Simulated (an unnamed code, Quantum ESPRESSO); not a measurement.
# Tuning the work function of Fe(100), part 4 of 8

Aim: how a monolayer of each of several elements shifts the work function of Fe(100).

Quantum ESPRESSO 7.5; plane-wave DFT, PBE, GBRV ultrasoft pseudopotentials; geometry by the unnamed code with PAW datasets.

So far. Step 4 (Projected density of states, clean face): The atomic orbitals miss 0.5 % of the occupied states; for empty states the projections can miss much more. Step 5 (Geometry from the unnamed code, Si overlayer): The relaxation lowers the energy by 9 meV an atom. Held were the atoms numbered 1, 2 and 3; the forces quoted are those on the free ones.

### 6. SCF with pw.x, Si overlayer

Level of this step: plane-wave DFT, PBE, GBRV ultrasoft pseudopotentials (Quantum ESPRESSO 7.5).

Contents of Si.esm.in:

```
&control
  prefix = 'Si.esm'
  outdir = './out'
  pseudo_dir = './pseudo'
  calculation = 'scf'
  tprnfor = .true.
/
&system
  ibrav = 0
  nat = 6
  ntyp = 2
  ecutwfc = 40
  ecutrho = 200
  occupations = 'smearing'
  smearing = 'mv'
  degauss = 0.02
  assume_isolated = 'esm'
  esm_bc = 'bc1'
  nspin = 2
  starting_magnetization(1) = 0.42
/
&electrons
  conv_thr = 1e-07
  mixing_beta = 0.4
  electron_maxstep = 120
  mixing_mode = 'local-TF'
/
ATOMIC_SPECIES
  Fe  55.8450  fe_pbe_v1.5.uspp.F.UPF
  Si  28.0850  si_pbe_v1.uspp.F.UPF
CELL_PARAMETERS angstrom
  2.87000000000000 0.00000000000000 0.00000000000000
  0.00000000000000 2.87000000000000 0.00000000000000
  0.00000000000000 0.00000000000000 24.74000000000000
ATOMIC_POSITIONS crystal
  Fe  0.000000000000 0.000000000000 -0.139810521854
  Fe  0.500000000000 0.500000000000 -0.081807288254
  Fe  0.000000000000 0.000000000000 -0.023804054554
  Fe  0.500000000000 0.500000000000 0.033997533484
  Fe  0.000000000000 0.000000000000 0.091279312167
  Si  0.500000000000 0.500000000000 0.139810521854
K_POINTS automatic
  8 8 1 0 0 0
```

The run is started by

```bash
> OMP_NUM_THREADS=1 mpirun -n 4 pw.x -nk 4 -in Si.esm.in > Si.esm.out
```

Output:

```text
[banner, memory and clock lines left out]
Program PWSCF v.7.5 starts

          URL

     Message from routine setup:
     using ibrav=0 with symmetry is DISCOURAGED, use correct ibrav instead

     G-vector sticks info

     bravais-lattice index     =            0
     lattice parameter (alat)  =       5.4235  a.u.
     unit-cell volume          =    1375.1817 (a.u.)^3
     number of atoms/cell      =            6
     number of atomic types    =            2
     number of electrons       =        84.00
     number of Kohn-Sham states=           50
     kinetic-energy cutoff     =      40.0000  Ry
     charge density cutoff     =     200.0000  Ry
     scf convergence threshold =      1.0E-07
     mixing beta               =       0.4000
     number of iterations used =            8  local-TF  mixing
     Exchange-correlation= SLA  PW   PBE  PBE
                           (   1   4   3   4   0   0   0)

     Effective Screening Medium Method
     Boundary Conditions: Vacuum-Slab-Vacuum
     total charge in unit cell        =   0.0000
     grid points for fit at edges     =        4

     celldm(1)=   5.423514  celldm(2)=   0.000000  celldm(3)=   0.000000
     celldm(4)=   0.000000  celldm(5)=   0.000000  celldm(6)=   0.000000

     crystal axes: (cart. coord. in units of alat)
               a(1) = (   1.000000   0.000000   0.000000 )
               a(2) = (   0.000000   1.000000   0.000000 )
               a(3) = (   0.000000   0.000000   8.620209 )

     reciprocal axes: (cart. coord. in units 2 pi/alat)
               b(1) = (  1.000000  0.000000  0.000000 )
               b(2) = (  0.000000  1.000000  0.000000 )
               b(3) = (  0.000000  0.000000  0.116006 )

     PseudoPot. # 1 for Fe read from file:
     ./pseudo/fe_pbe_v1.5.uspp.F.UPF
     Pseudo is Ultrasoft + core correction, Zval = 16.0
     Generated by new atomic code, or converted to UPF format
     Using radial grid of  861 points,  6 beta functions with:
                l(1) =   0
                l(2) =   0
                l(3) =   1
                l(4) =   1
                l(5) =   2
                l(6) =   2
     Q(r) pseudized with  8 coefficients,  rinner =    1.000   1.000   1.000
                                                       1.000   1.000

     PseudoPot. # 2 for Si read from file:
     ./pseudo/si_pbe_v1.uspp.F.UPF
     Pseudo is Ultrasoft + core correction, Zval =  4.0
     Generated by new atomic code, or converted to UPF format
     Using radial grid of  899 points,  6 beta functions with:
                l(1) =   0
                l(2) =   0
                l(3) =   1
                l(4) =   1
                l(5) =   2
                l(6) =   2
     Q(r) pseudized with  8 coefficients,  rinner =    0.900   0.900   0.900
                                                       0.900   0.900

     atomic species   valence    mass     pseudopotential
     Fe               16.00    55.84500     Fe( 1.00)
     Si                4.00    28.08500     Si( 1.00)

     Starting magnetic structure
     atomic species   magnetization
     Fe              0.420
     Si              0.000

      8 Sym. Ops. (no inversion) found

   Cartesian axes

     site n.     atom                  positions (alat units)
         1        Fe     tau(   1) = (   0.0000000   0.0000000  -1.2051959  )
         2        Fe     tau(   2) = (   0.5000000   0.5000000  -0.7051959  )
         3        Fe     tau(   3) = (   0.0000000   0.0000000  -0.2051959  )
         4        Fe     tau(   4) = (   0.5000000   0.5000000   0.2930658  )
         5        Fe     tau(   5) = (   0.0000000   0.0000000   0.7868468  )
         6        Si     tau(   6) = (   0.5000000   0.5000000   1.2051959  )

     number of k points=    15  Marzari-Vanderbilt smearing, width (Ry)=  0.0200
                       cart. coord. in units 2pi/alat
        k(    1) = (   0.0000000   0.0000000   0.0000000), wk =   0.0156250
        k(    2) = (   0.0000000   0.1250000   0.0000000), wk =   0.0625000
        k(    3) = (   0.0000000   0.2500000   0.0000000), wk =   0.0625000
        k(    4) = (   0.0000000   0.3750000   0.0000000), wk =   0.0625000
        k(    5) = (   0.0000000  -0.5000000   0.0000000), wk =   0.0312500
        k(    6) = (   0.1250000   0.1250000   0.0000000), wk =   0.0625000
        k(    7) = (   0.1250000   0.2500000   0.0000000), wk =   0.1250000
        k(    8) = (   0.1250000   0.3750000   0.0000000), wk =   0.1250000
        k(    9) = (   0.1250000  -0.5000000   0.0000000), wk =   0.0625000
        k(   10) = (   0.2500000   0.2500000   0.0000000), wk =   0.0625000
        k(   11) = (   0.2500000   0.3750000   0.0000000), wk =   0.1250000
        k(   12) = (   0.2500000  -0.5000000   0.0000000), wk =   0.0625000
        k(   13) = (   0.3750000   0.3750000   0.0000000), wk =   0.0625000
        k(   14) = (   0.3750000  -0.5000000   0.0000000), wk =   0.0625000
        k(   15) = (  -0.5000000  -0.5000000   0.0000000), wk =   0.0156250

     Dense  grid:    65675 G-vectors     FFT dimensions: (  25,  25, 216)

     Smooth grid:    46969 G-vectors     FFT dimensions: (  24,  24, 192)

     Check: negative core charge=   -0.000028
     Generating pointlists ...
     new r_m :   0.3389 (alat units)  1.8381 (a.u.) for type    1
     new r_m :   0.3389 (alat units)  1.8381 (a.u.) for type    2

     Initial potential from superposition of free atoms

     starting charge      78.9993, renormalised to      84.0000

     negative rho (up, down):  3.759E-04 2.216E-04
     Starting wfcs are   69 randomized atomic wfcs

     Self-consistent Calculation

     iteration #  1     ecut=    40.00 Ry     beta= 0.40
     Davidson diagonalization with overlap
     ethr =  1.00E-02,  avg # of iterations =  8.6

     negative rho (up, down):  8.233E-02 1.476E-02

     total energy              =   -1256.78631997 Ry
     estimated scf accuracy    <     349.45678301 Ry

     total magnetization       =     7.59 Bohr mag/cell
     absolute magnetization    =     9.71 Bohr mag/cell

     iteration #  2     ecut=    40.00 Ry     beta= 0.40
     Davidson diagonalization with overlap
     ethr =  1.00E-02,  avg # of iterations =  6.6

     negative rho (up, down):  9.110E-02 2.195E-02

     total energy              =   -1258.23747089 Ry
     estimated scf accuracy    <      44.39052753 Ry

     total magnetization       =     9.56 Bohr mag/cell
     absolute magnetization    =    11.38 Bohr mag/cell

     iteration #  3     ecut=    40.00 Ry     beta= 0.40
[...]
-4.8398  -4.7178  -4.5646  -4.4278  -3.9851  -3.8146  -3.5812  -3.4608
    -3.3802  -2.9361  -2.9038  -2.7365  -2.7335  -2.5281  -2.4476  -2.1006
    -1.7642  -1.7386

          k = 0.0000-0.5000 0.0000 (  5878 PWs)   bands (ev):

   -89.7539 -89.4610 -89.4126 -89.2545 -89.2483 -55.9918 -55.8881 -55.8860
   -55.6845 -55.6687 -55.6238 -55.5612 -55.5442 -55.4773 -55.4338 -55.4271
   -55.3528 -55.3509 -55.2735 -55.2601 -12.0440 -10.0289  -8.1650  -7.9848
    -7.7979  -7.0280  -5.9412  -5.7918  -5.4769  -5.1592  -5.0532  -5.0311
    -5.0244  -4.8514  -4.7752  -4.2300  -4.1164  -3.8656  -3.5291  -3.5198
    -3.4658  -2.8472  -2.8450  -2.6446  -2.6371  -2.5541  -2.2332  -1.9631
    -1.7119  -1.6954

          k = 0.1250 0.1250 0.0000 (  5909 PWs)   bands (ev):

   -89.7599 -89.4681 -89.4184 -89.2773 -89.2240 -55.9177 -55.9168 -55.8779
   -55.6627 -55.6179 -55.5896 -55.5852 -55.5186 -55.5175 -55.4199 -55.4011
   -55.3904 -55.2847 -55.2720 -55.2641 -14.6990 -11.1587  -9.5229  -7.9688
    -7.1071  -6.8362  -6.5830  -6.2970  -5.5662  -5.1624  -5.1021  -4.8226
    -4.7229  -4.6304  -4.3686  -4.0620  -3.9949  -3.7535  -3.5140  -3.3555
    -3.1418  -2.9636  -2.9102  -2.8141  -2.7065  -2.4422  -2.2532  -2.2198
    -2.1703  -1.8264

          k = 0.1250 0.2500 0.0000 (  5907 PWs)   bands (ev):

   -89.7571 -89.4649 -89.4157 -89.2714 -89.2299 -55.9483 -55.9114 -55.8772
   -55.6689 -55.6208 -55.6169 -55.5784 -55.5401 -55.5077 -55.4243 -55.4140
   -55.3856 -55.2988 -55.2713 -55.2661 -13.9294 -10.3294  -8.8532  -7.4354
    -7.2229  -6.7040  -6.3846  -6.1983  -5.7362  -5.5214  -5.3494  -5.1473
    -4.9596  -4.9063  -4.6790  -4.1242  -4.0385  -3.8292  -3.2733  -3.1927
    -3.0478  -2.9977  -2.8740  -2.7523  -2.6983  -2.4831  -2.3603  -2.1502
    -1.9844  -1.7656

          k = 0.1250 0.3750 0.0000 (  5881 PWs)   bands (ev):

   -89.7543 -89.4616 -89.4130 -89.2623 -89.2390 -55.9774 -55.9071 -55.8767
   -55.6770 -55.6495 -55.6251 -55.5645 -55.5559 -55.4962 -55.4390 -55.4294
   -55.3673 -55.3148 -55.2777 -55.2656 -12.7661  -9.1498  -8.6761  -7.9852
    -7.1536  -6.6487  -6.3201  -5.9210  -5.7512  -5.4657  -5.4376  -5.1236
    -5.0644  -4.9592  -4.7933  -4.3580  -3.9867  -3.8416  -3.6845  -3.1832
    -3.0337  -2.9718  -2.8305  -2.7897  -2.5148  -2.4714  -2.1867  -2.1333
    -2.0092  -1.5381

          k = 0.1250-0.5000 0.0000 (  5844 PWs)   bands (ev):

   -89.7531 -89.4603 -89.4119 -89.2538 -89.2475 -55.9891 -55.9060 -55.8762
   -55.6793 -55.6630 -55.6297 -55.5622 -55.5562 -55.4908 -55.4426 -55.4397
   -55.3461 -55.3362 -55.2773 -55.2670 -11.8559  -9.7801  -7.9809  -7.7934
    -7.5721  -6.8397  -6.0508  -5.9798  -5.5702  -5.3809  -5.3430  -5.2541
    -5.0743  -4.9435  -4.5404  -4.4757  -3.9985  -3.9000  -3.7817  -3.3484
    -2.9724  -2.8662  -2.7846  -2.7210  -2.4720  -2.4255  -2.3333  -1.9440
    -1.5967  -1.5699

          k = 0.2500 0.2500 0.0000 (  5898 PWs)   bands (ev):

   -89.7547 -89.4623 -89.4134 -89.2660 -89.2339 -55.9430 -55.9426 -55.8708
   -55.6644 -55.6252 -55.6188 -55.5998 -55.5444 -55.5242 -55.4522 -55.4073
   -55.3803 -55.3064 -55.2737 -55.2691 -13.2026  -9.5584  -8.1830  -7.0789
    -6.9205  -6.7696  -6.1069  -6.0648  -5.9308  -5.8116  -5.6424  -5.5072
    -5.2180  -5.2047  -5.0700  -4.3559  -3.9461  -3.9304  -3.1858  -3.0892
    -2.8661  -2.8523  -2.6372  -2.5878  -2.4977  -2.4629  -2.2946  -2.1900
    -1.8173  -1.0434

          k = 0.2500 0.3750 0.0000 (  5865 PWs)   bands (ev):

   -89.7523 -89.4597 -89.4111 -89.2583 -89.2401 -55.9720 -55.9388 -55.8653
   -55.6655 -55.6398 -55.6351 -55.5963 -55.5586 -55.5190 -55.4701 -55.4244
   -55.3591 -55.3151 -55.2806 -55.2748 -12.1246  -8.5030  -8.1837  -7.4929
    -6.8596  -6.4560  -6.3614  -6.0911  -5.8117  -5.7308  -5.6084  -5.3964
    -5.3553  -5.2576  -5.2429  -4.4076  -3.9094  -3.7000  -3.4120  -3.0360
    -2.8987  -2.6818  -2.5863  -2.5565  -2.4190  -2.3489  -2.2060  -2.0876
    -1.6032  -0.9215

          k = 0.2500-0.5000 0.0000 (  5826 PWs)   bands (ev):

   -89.7513 -89.4586 -89.4102 -89.2520 -89.2458 -55.9837 -55.9377 -55.8630
   -55.6674 -55.6491 -55.6419 -55.5929 -55.5610 -55.5222 -55.4574 -55.4457
   -55.3455 -55.3234 -55.2814 -55.2804 -11.3301  -9.1134  -7.6511  -7.4177
    -7.0645  -6.4569  -6.3787  -6.1306  -5.8262  -5.6805  -5.5146  -5.3507
    -5.3367  -5.3311  -5.0464  -4.2388  -3.9097  -3.6493  -3.3695  -2.9800
    -2.9432  -2.6664  -2.5825  -2.5474  -2.3333  -2.2781  -2.2179  -1.8360
    -1.3663  -1.0029

          k = 0.3750 0.3750 0.0000 (  5844 PWs)   bands (ev):

   -89.7503 -89.4577 -89.4092 -89.2533 -89.2421 -55.9688 -55.9681 -55.8546
   -55.6586 -55.6489 -55.6310 -55.6171 -55.5698 -55.5408 -55.4714 -55.4233
   -55.3642 -55.3300 -55.2852 -55.2739 -11.2187  -7.9563  -7.7124  -7.6274
    -6.7580  -6.6402  -6.1804  -5.9845  -5.9489  -5.7379  -5.6079  -5.5929
    -5.5056  -5.2989  -5.2844  -4.0909  -3.4555  -3.4368  -3.4122  -2.9225
    -2.7445  -2.6489  -2.4507  -2.3803  -2.3209  -2.2825  -2.2114  -1.8312
    -1.5618  -0.7209

          k = 0.3750-0.5000 0.0000 (  5842 PWs)   bands (ev):

   -89.7495 -89.4569 -89.4084 -89.2502 -89.2440 -55.9805 -55.9677 -55.8502
   -55.6600 -55.6566 -55.6256 -55.6204 -55.5729 -55.5567 -55.4462 -55.4400
   -55.3655 -55.3438 -55.2790 -55.2783 -10.6285  -8.3208  -7.7209  -7.3202
    -6.9611  -6.4145  -6.1583  -6.0801  -5.8635  -5.7474  -5.6946  -5.6123
    -5.5573  -5.1058  -5.0863  -3.7866  -3.6570  -3.3497  -2.9032  -2.8985
    -2.6992  -2.6308  -2.4178  -2.3780  -2.2362  -2.2353  -2.0467  -1.9676
    -1.1976  -0.7085

          k =-0.5000-0.5000 0.0000 (  5792 PWs)   bands (ev):

   -89.7487 -89.4562 -89.4077 -89.2495 -89.2433 -55.9798 -55.9798 -55.8447
   -55.6617 -55.6617 -55.6269 -55.6071 -55.5801 -55.5801 -55.4297 -55.4297
   -55.3829 -55.3650 -55.2759 -55.2759 -10.2258  -7.9295  -7.9295  -7.3991
    -7.0167  -6.5375  -6.0097  -6.0097  -5.8555  -5.7284  -5.7284  -5.6601
    -5.6601  -4.8031  -4.8031  -3.8743  -3.6430  -2.9177  -2.6711  -2.6095
    -2.5093  -2.5093  -2.4211  -2.3469  -2.3066  -2.2684  -2.1714  -2.1663
    -0.8503  -0.7092

     the Fermi energy is    -4.2000 ev

!    total energy              =   -1261.21073917 Ry
     estimated scf accuracy    <       0.00000006 Ry
     smearing contrib. (-TS)   =       0.00270141 Ry
     internal energy E=F+TS    =   -1261.21344058 Ry

     The total energy is F=E-TS. E is the sum of the following terms:
     one-electron contribution =   13705.05692376 Ry
     hartree contribution      =   -6870.36250434 Ry
     xc contribution           =    -150.45319363 Ry
     ewald contribution        =   -7945.45466637 Ry

     total magnetization       =    12.77 Bohr mag/cell
     absolute magnetization    =    13.49 Bohr mag/cell

     convergence has been achieved in  46 iterations

     negative rho (up, down):  5.538E-04 1.085E-03

     Forces acting on atoms (cartesian axes, Ry/au):

     atom    1 type  1   force =     0.00000000    0.00000000    0.01505319
     atom    2 type  1   force =     0.00000000    0.00000000   -0.01205277
     atom    3 type  1   force =     0.00000000    0.00000000   -0.00736833
     atom    4 type  1   force =     0.00000000    0.00000000    0.00309152
     atom    5 type  1   force =     0.00000000    0.00000000   -0.00076248
     atom    6 type  2   force =     0.00000000    0.00000000    0.00125272

     Total force =     0.020925     Total SCF correction =     0.002589
     SCF correction compared to forces is large: reduce conv_thr to get better values

     XML data file, charge density, pseudopotentials, collected wavefunctions

Note: The following floating-point exceptions are signalling: IEEE_DIVIDE_BY_ZERO IEEE_UNDERFLOW_FLAG
Note: The following floating-point exceptions are signalling: IEEE_DIVIDE_BY_ZERO IEEE_UNDERFLOW_FLAG
Note: The following floating-point exceptions are signalling: IEEE_DIVIDE_BY_ZERO IEEE_UNDERFLOW_FLAG
Note: The following floating-point exceptions are signalling: IEEE_DIVIDE_BY_ZERO IEEE_UNDERFLOW_FLAG
```

Hardware: 4 MPI ranks of Arm Neoverse V2, shared host.

Read from the output:

| Item | Value |
| --- | --- |
| free energy | -17159.6463 eV |
| Fermi energy | -4.2 eV |
| magnetization | 12.77 μB |
| absolute magnetization | 13.49 μB |
| site moments | 2.982, 2.470, 2.591, 2.529, 1.907, 0.1033 μB |
| vacuum line at the lower end of the cell, over the Fermi level | 3.876 eV |
| vacuum line at the upper end of the cell, over the Fermi level | 4.524 eV |

The potential energy, planar mean oscillates, so the rows of the table below give means over windows of 1.43 Å about each position, cut where the curve ends. Its maxima inside the range that stand out by 2 % of the span (Å: eV): -2.8: -5.63, -1.3: -5.63, 0.1: -5.65, 1.6: -6.05, 2.9: -11.0. Its minima: -3.4: -16.9, -2.1: -16.8, -0.6: -16.8, 0.8: -16.8, 2.3: -17.9, 3.4: -13.2.

Electrostatic potential energy of an electron; zero at the Fermi level. Potential energy, planar mean against z; means over each step:

```csv
z (Å),"potential energy, planar mean (eV)"
-11.65,3.88
-10.22,3.88
-8.79,3.88
-7.37,3.87
-5.94,3.73
-4.51,-0.427
-3.08,-11.3
-1.65,-11.2
-0.22,-11.3
1.21,-11.4
2.64,-13.9
4.07,-4.83
5.50,4.16
6.93,4.52
8.36,4.52
9.79,4.52
11.22,4.52
```

The covered face stands at 4.52 eV against 3.86 eV when clean.

Inside the slab this potential holds the local part of the pseudopotentials, which can be repulsive at the nuclei; only its value in the vacuum has a meaning of its own.

[end of part 4 of 8]

[Logs are printed without paths, hosts, clocks, repeated set-up lines and the standing remarks that a program may print on its own settings, such as how far it seeks lower states.]

[Hosts, paths, dates, database ids (printed as entryN), source tags and the programs' standing remarks are cut or masked in the printed files.]

[Maps of the electrostatic potential energy from the unnamed code leave out the sawtooth potential of an applied field or a dipole correction, so their vacuum need not be flat; planar profiles and work functions include it.]
